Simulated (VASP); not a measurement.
# InGaAs2 (P-4m2) in VASP: further runs, part 3 of 3

VASP 6.6.1.

### 4 Relaxation of cell and atoms, PBE

The input, INCAR:

```
SYSTEM = InGaAs2
ALGO = Fast
EDIFF = 1E-6
EDIFFG = -0.005
ENCUT = 520
GGA = PE
IBRION = 2
ISIF = 3
ISMEAR = 0
LASPH = .TRUE.
LCHARG = .FALSE.
LREAL = .FALSE.
LWAVE = .FALSE.
NELM = 100
NSW = 60
PREC = Accurate
SIGMA = 0.03
```

The input, KPOINTS:

```
k-points
0
G
  4 4 4
  0 0 0
```

The input, POSCAR:

```
InGaAs2
1.0
    0.0000000000      5.8600000000      5.8600000000
    5.8600000000      0.0000000000      5.8600000000
    5.8600000000      5.8600000000      0.0000000000
Ga In As
4 4 8
Direct
    0.0000000000      0.0000000000      0.0000000000
    0.0000000000      0.5000000000      0.0000000000
    0.5000000000      0.0000000000      0.5000000000
    0.5000000000      0.5000000000      0.5000000000
    0.0000000000      0.0000000000      0.5000000000
    0.0000000000      0.5000000000      0.5000000000
    0.5000000000      0.0000000000      0.0000000000
    0.5000000000      0.5000000000      0.0000000000
    0.1250000000      0.1250000000      0.1250000000
    0.1250000000      0.1250000000      0.6250000000
    0.1250000000      0.6250000000      0.1250000000
    0.1250000000      0.6250000000      0.6250000000
    0.6250000000      0.1250000000      0.1250000000
    0.6250000000      0.1250000000      0.6250000000
    0.6250000000      0.6250000000      0.1250000000
    0.6250000000      0.6250000000      0.6250000000
```

Potentials or basis: VASP PAW PBE potentials, release 64 (Ga_d, In_d, As).

The run is started by

```
$ cat potpaw_PBE.64/Ga_d/POTCAR potpaw_PBE.64/In_d/POTCAR potpaw_PBE.64/As/POTCAR > POTCAR
$ mpirun -np 1 vasp_std > vasp.out
```

OUTCAR:

```text
SYSTEM = InGaAs2
   EDIFF = 1E-6
   EDIFFG = -0.005
   ENCUT = 520
   GGA = PE
   IBRION = 2
   ISIF = 3
   ISMEAR = 0
   LASPH = .TRUE.
   LREAL = .FALSE.
   NELM = 100
   NSW = 60
   PREC = Accurate

 ion  position               nearest neighbor table
   1  0.000  0.000  0.000-   9 2.54  10 2.54  11 2.54  13 2.54
   2  0.000  0.500  0.000-   9 2.54  11 2.54  12 2.54  15 2.54
   3  0.500  0.000  0.500-  10 2.54  13 2.54  14 2.54  16 2.54
   4  0.500  0.500  0.500-  12 2.54  14 2.54  15 2.54  16 2.54
   5  0.000  0.000  0.500-   9 2.54  10 2.54  12 2.54  14 2.54
   6  0.000  0.500  0.500-  10 2.54  11 2.54  12 2.54  16 2.54
[... 8 lines left out ...]
  15  0.625  0.625  0.125-   2 2.54   4 2.54   7 2.54   8 2.54
  16  0.625  0.625  0.625-   3 2.54   4 2.54   6 2.54   8 2.54

  LATTYP: Found a face centered cubic cell.
 ALAT       =    11.7200000000

  Lattice vectors:

 A1 = (   0.0000000000,   5.8600000000,   5.8600000000)
 A2 = (   5.8600000000,   0.0000000000,   5.8600000000)
 A3 = (   5.8600000000,   5.8600000000,   0.0000000000)

Analysis of symmetry for initial positions (statically):
=====================================================================
 Subroutine PRICEL returns following result:

  LATTYP: Found a simple tetragonal cell.
 ALAT       =     4.1436457378
 C/A-ratio  =     1.4142135624

  Lattice vectors:

 A1 = (  -2.9300000000,   0.0000000000,  -2.9300000000)
 A2 = (  -2.9300000000,   0.0000000000,   2.9300000000)
 A3 = (   0.0000000000,   5.8600000000,   0.0000000000)

   4 primitive cells build up your supercell.

 Routine SETGRP: Setting up the symmetry group for a
 face centered cubic supercell.

 Subroutine GETGRP returns: Found  8 space group operations
 (whereof  8 operations were pure point group operations)
 out of a pool of 48 trial point group operations.

The static configuration has the point symmetry D_2d.

Analysis of symmetry for dynamics (positions and initial velocities):
=====================================================================
 Subroutine PRICEL returns following result:

  LATTYP: Found a simple tetragonal cell.
 ALAT       =     4.1436457378
 C/A-ratio  =     1.4142135624

  Lattice vectors:

 A1 = (  -2.9300000000,   0.0000000000,  -2.9300000000)
 A2 = (  -2.9300000000,   0.0000000000,   2.9300000000)
 A3 = (   0.0000000000,   5.8600000000,   0.0000000000)

   4 primitive cells build up your supercell.

 Routine SETGRP: Setting up the symmetry group for a
 face centered cubic supercell.

 Subroutine GETGRP returns: Found  8 space group operations
 (whereof  8 operations were pure point group operations)
 out of a pool of 48 trial point group operations.

The dynamic configuration has the point symmetry D_2d.

 Subroutine INISYM returns: Found  8 space group operations
 (whereof  8 operations are pure point group operations),
 and found     4 'primitive' translations

----------------------------------------------------------------------------------------
[... 75 lines left out ...]
 SYSTEM =  InGaAs2
   PREC   = accura    normal or accurate (medium, high low for compatibility)
   ISTART =      0    job   : 0-new  1-cont  2-samecut
   ICHARG =      2    charge: 1-file 2-atom 10-const
   ISPIN  =      1    spin polarized calculation?
   LNONCOLLINEAR =      F non collinear calculations
   LSORBIT =      F    spin-orbit coupling
   LASPH  =      T    aspherical Exc in radial PAW
   ENCUT  =  520.0 eV  38.22 Ry    6.18 a.u.  15.41 15.41 15.41*2*pi/ulx,y,z
   NELM   =    100;   NELMIN=  2; NELMDL= -5     # of ELM steps
   EDIFF  = 0.1E-05   stopping-criterion for ELM
   LREAL  =      F    real-space projection
   EDIFFG = -.5E-02   stopping-criterion for IOM
   NSW    =     60    number of steps for IOM
   IBRION =      2    ionic relax: 0-MD 1-quasi-New 2-CG
   NFREE  =      1    steps in history (QN), initial steepest desc. (CG)
   ISIF   =      3    stress and relaxation
   ISYM   =      2    0-nonsym 1-usesym 2-fastsym
   POTIM  = 0.5000    time-step for ionic-motion
   TEBEG  =    0.0;   TEEND  =   0.0 temperature during run
   PSTRESS=    0.0 pullay stress
   NELECT =     144.0000    total number of electrons
   NUPDOWN=      -1.0000    fix difference up-down
   EMIN   =  10.00;   EMAX   =-10.00  energy-range for DOS
   EFERMI =   0.00;   METHOD = LEGACY
   ISMEAR =     0;   SIGMA  =   0.03  broadening in eV -4-tet -1-fermi 0-gaus
   EFERMI_NEDOS =   21; number of points for ismear=-14 and -15
   IALGO  =     68    algorithm
   IMIX   =      4    mixing-type and parameters
     AMIX     =   0.40;   BMIX     =  1.00
     AMIX_MAG =   1.60;   BMIX_MAG =  1.00
  volume/ion in A,a.u.               =      25.15       169.75
  Fermi-wavevector in a.u.,A,eV,Ry     =   1.162219  2.196276 18.378117  1.350753
  Thomas-Fermi vector in A             =   2.298783
   LORBIT       =      0    0 simple, 1 ext, 2 COOP (PROOUT), +10 PAW based schemes
   GGA     = PE    functional components
   LHFCALC =     F    Hartree Fock is set to
   AEXX    =    0.0000 exact exchange contribution
   IVDW    =     0    specifies the selected vdW correction
   LEPSILON=     F    determine dielectric tensor
   LRPA    =     F    only Hartree local field effects (RPA)
 conjugate gradient relaxation of ions
 non-spin polarized calculation
 RMM-DIIS sequential band-by-band and
 Gauss-broadening in eV      SIGMA  =   0.03
  energy-cutoff  :      520.00
  volume of cell :      402.46
 maximum number of plane-waves:     10882
 NGX is ok and might be reduce to    64
   NGX = 31   NGY = 31   NGZ = 31

--------------------------------------- Ionic step        1  -------------------------------------------

 number of electron     144.0000013 magnetization

 Free energy of the ion-electron system (eV)
  ---------------------------------------------------
  ext. energy  EPLUGINS =         0.00000000
  ---------------------------------------------------
  free energy    TOTEN  =       -62.71570201 eV

  energy without entropy =      -62.71486481  energy(sigma->0) =      -62.71528341

------------------------ aborting loop because EDIFF is reached ----------------------------------------

  FORCE on cell =-STRESS in cart. coord.  units (eV):
  Direction    XX          YY          ZZ          XY          YZ          ZX
  --------------------------------------------------------------------------------------
  -------------------------------------------------------------------------------------
  Total       10.9528332     10.6574373     10.9528332      0.0000000     -0.0000000     -0.0000000
  in kB       43.6027834     42.4268242     43.6027834      0.0000000     -0.0000000     -0.0000000
  external PRESSURE =      43.2107970 kB  Pullay stress =       0.0000000 kB
[... 131 lines left out ...]
  FREE ENERGIE OF THE ION-ELECTRON SYSTEM (eV)
  ---------------------------------------------------
  free  energy   TOTEN  =       -63.4670947155 eV

  energy  without entropy=      -63.4664852709  energy(sigma->0) =      -63.46678999

[... ionic steps 4 to 12 ...]

--------------------------------------- Ionic step       13  -------------------------------------------

 number of electron     144.0000057 magnetization

------------------------ aborting loop because EDIFF is reached ----------------------------------------
[... 95 lines left out ...]
--------------------------------------- Ionic step       15  -------------------------------------------

 number of electron     144.0000057 magnetization

 Free energy of the ion-electron system (eV)
  ---------------------------------------------------
  ext. energy  EPLUGINS =         0.00000000
  ---------------------------------------------------
  free energy    TOTEN  =       -63.62776793 eV

  energy without entropy =      -63.62723900  energy(sigma->0) =      -63.62750346

 E-fermi :   3.7518     XC(G=0):  -9.0701

 val. band max:        3.7517525040   @ k =   0.0000   0.0000   0.0000
 cond. band min:       3.7517526960   @ k =   0.0000   0.0000   0.0000
 fundamental gap:      0.0000001919
 Fermi energy:         3.7517526000

 k-point     1 :       0.0000    0.0000    0.0000
  band No.  band energies     occupation
      1     -11.0818      2.00000
      2     -11.0745      2.00000
      3     -11.0745      2.00000
      4     -11.0706      2.00000
      5     -11.0706      2.00000
      6     -11.0496      2.00000
[... 1120 lines left out ...]
     83       6.9857      0.00000
     84       7.3326      0.00000
 [bands above 84 left out]

------------------------ aborting loop because EDIFF is reached ----------------------------------------

  FORCE on cell =-STRESS in cart. coord.  units (eV):
  Direction    XX          YY          ZZ          XY          YZ          ZX
  --------------------------------------------------------------------------------------
  -------------------------------------------------------------------------------------
  Total        0.0756666      0.0694767      0.0756666      0.0000000     -0.0000000      0.0000000
  in kB        0.2847036      0.2614134      0.2847036      0.0000000     -0.0000000      0.0000000
  external PRESSURE =       0.2769402 kB  Pullay stress =       0.0000000 kB
[... 31 lines left out ...]
  FREE ENERGIE OF THE ION-ELECTRON SYSTEM (eV)
  ---------------------------------------------------
  free  energy   TOTEN  =       -63.6277679277 eV

  energy  without entropy=      -63.6272389999  energy(sigma->0) =      -63.62750346

 reached required accuracy - stopping structural energy minimisation
```

It took 1.6 h on 1 thread of Intel Xeon Platinum 8488C (Sapphire Rapids), shared host; peak memory 0.82 GiB.

What came out:

* Free energy: -63.6278 eV
* Relaxed volume: 26.61 Å³/atom
* Relaxed cell: a = 8.456 Å, b = 8.422 Å, c = 8.456 Å, α = 60.13°, β = 59.73°, γ = 60.13°
* Space group after relaxing (to 0.05 Å): P-4m2 (No. 115)
* Energy gained by relaxing: 57.0 meV/atom
* Ionic steps: 15
* Pressure after relaxing: 0.0 GPa
* Largest force after relaxing: 0.004 eV/Å
* Band gap on the k mesh: none (metal or under the smearing width)

Forces in eV/Å, atoms in the order of the input:
```
Ga   0.000  0.000  0.000
Ga   0.000  0.000  0.000
Ga   0.000  0.000  0.000
Ga   0.000  0.000  0.000
In   0.000  0.000  0.000
In   0.000  0.000  0.000
In   0.000  0.000  0.000
In   0.000  0.000  0.000
As   0.000  0.004  0.000
As   0.000 -0.004  0.000
As   0.000  0.004  0.000
As   0.000 -0.004  0.000
As   0.000 -0.004  0.000
As   0.000  0.004  0.000
As   0.000 -0.004  0.000
As   0.000  0.004  0.000
```

The path:
```tsv
step	energy change (eV)	largest force (eV/Å)	pressure (GPa)	volume (Å³)
1	0.0000	1.4180	4.32	402.46
2	-0.7327	0.3994	-1.79	443.28
3	-0.7514	0.5213	-1.10	437.14
4	-0.8819	0.2366	-0.44	430.13
5	-0.9105	0.0039	0.16	424.66
6	-0.9107	0.0168	0.11	425.11
7	-0.9117	0.0064	-0.02	426.18
8	-0.9117	0.0094	-0.06	426.32
9	-0.9117	0.0080	-0.02	426.25
10	-0.9117	0.0087	-0.03	426.28
11	-0.9120	0.0066	0.00	426.05
12	-0.9120	0.0057	0.01	425.95
13	-0.9121	0.0039	0.03	425.76
14	-0.9121	0.0050	0.00	425.87
15	-0.9121	0.0045	0.03	425.82
```

Final structure:
```
Ga In As
1.0
     0.00000    6.00334    5.95524
     5.95524    0.00000    5.95524
     5.95524    6.00334    0.00000
Ga In As
4 4 8
Direct
  0.00000 0.00000 0.00000
  0.00000 0.50000 0.00000
  0.50000 0.00000 0.50000
  0.50000 0.50000 0.50000
  0.00000 0.00000 0.50000
  0.00000 0.50000 0.50000
  0.50000 0.00000 0.00000
  0.50000 0.50000 0.00000
  0.11533 0.13467 0.11533
  0.13467 0.11533 0.63467
  0.11533 0.63467 0.11533
  0.13467 0.61533 0.63467
  0.63467 0.11533 0.13467
  0.61533 0.13467 0.61533
  0.63467 0.61533 0.13467
  0.61533 0.63467 0.61533
```

Levels at points of the mesh, in eV from the Fermi level:
| k point | band 69 | band 70 | band 71 | band 72 | band 73 | band 74 | band 75 | band 76 |
| --- | --- | --- | --- | --- | --- | --- | --- | --- |
| (0.00, 0.00, 0.00) | -0.71 | -0.38 | -0.16 | 0.00 | 0.00 | 0.51 | 0.51 | 0.99 |
| (0.50, 0.00, 0.00) | -0.63 | -0.63 | -0.53 | -0.53 | 1.02 | 1.02 | 2.14 | 2.14 |
| (0.50, 0.50, 0.00) | -1.22 | -1.22 | -0.93 | -0.93 | 2.10 | 2.10 | 2.42 | 2.42 |
| (0.50, 0.00, 0.50) | -1.14 | -1.14 | -0.79 | -0.79 | 1.86 | 1.98 | 1.98 | 2.05 |

### 5 Overview

| level | potentials or basis | gap on the mesh (eV) | pressure (GPa) | relaxed volume (Å³/atom) |
| --- | --- | --- | --- | --- |
| LDA | VASP PAW LDA potentials, release 64 (Ga_d, In_d, As) | none | 0.0 | 24.68 |
| PBEsol | VASP PAW PBE potentials, release 64 (Ga_d, In_d, As) | none | 0.0 | 25.39 |
| PBE | VASP PAW PBE potentials, release 64 (Ga_d, In_d, As) | none | 0.0 | 26.61 |

Alike in all rows: task relaxation of cell and atoms; no spin polarisation; cell relaxed; k mesh 4 × 4 × 4; cutoff (eV) 520; smearing gaussian 0.03 eV.

Caveats: the PAW data sets were made with another functional, which shifts forces and pressure a little (some runs).

Total energies depend on the potentials used, so only differences within one code and one set of settings carry meaning.
